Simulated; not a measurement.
**What a trial cell of Mg2Al relaxes into**

Computed with an electronic-structure code, DFT PBE, scalar-relativistic, plane waves, PAW. Cutoff 420 eV, Γ-centred k mesh, Gaussian smearing, no spin polarisation in the final step.

Mg2Al was placed on the sites of a reported ThCu2 cell (P6/mmm, No. 191), with Al in place of Th, Mg in place of Cu, at a guessed volume.

```
Mg Al
1.0
     4.20405    0.00000    0.00000
    -2.10203    3.64082    0.00000
     0.00000    0.00000    3.31899
Mg Al
2 1
Direct
  0.33333 0.66667 0.50000
  0.66667 0.33333 0.50000
  0.00000 0.00000 0.00000
```

Cell and atoms relax at zero pressure; the relaxation can't lower the symmetry of the start. After a coarse first stage the cell is made exact in the group found at 0.06 Å.

Formation energies are uncorrected and refer to the elements' standard structures at the same level.

Which crystal results?

It keeps P6/mmm (No. 191), but not the shape of the type it started on. Conventional cell: a = 4.919 Å, c = 2.952 Å. Mg is coordinated by 5 Mg at 2.84–2.95 Å and 6 Al at 3.20 Å; around Al lie 2 Al at 2.95 Å and 12 Mg at 3.20 Å.

```xyz
3
Lattice="4.9194 0.0000 0.0000 -2.4597 4.2603 0.0000 0.0000 0.0000 2.9519" Properties=species:S:1:pos:R:3 pbc="T T T"
Mg    0.0000    2.8402    1.4759
Mg    2.4597    1.4201    1.4759
Al    0.0000    0.0000    0.0000
```

What are its volume, energy, density and gap?

The volume per atom is 20.62 Å³ and the density is 2.03 g/cm³. The energy over the elements is 0.13 eV/atom and the gap on the 12×12×16 mesh is 0 eV (a metal).

The final run used a 12×12×16 mesh on its 3-atom cell and 0.10 eV smearing. For metals, differences of a few meV/atom aren't resolved. Symmetry constrained the relaxation, so the result can be a saddle point. The steps took roughly 60 core-seconds in all.

Cost: 3 runs of about 1 core-minutes in all, on Arm Neoverse V1 (shared hosts).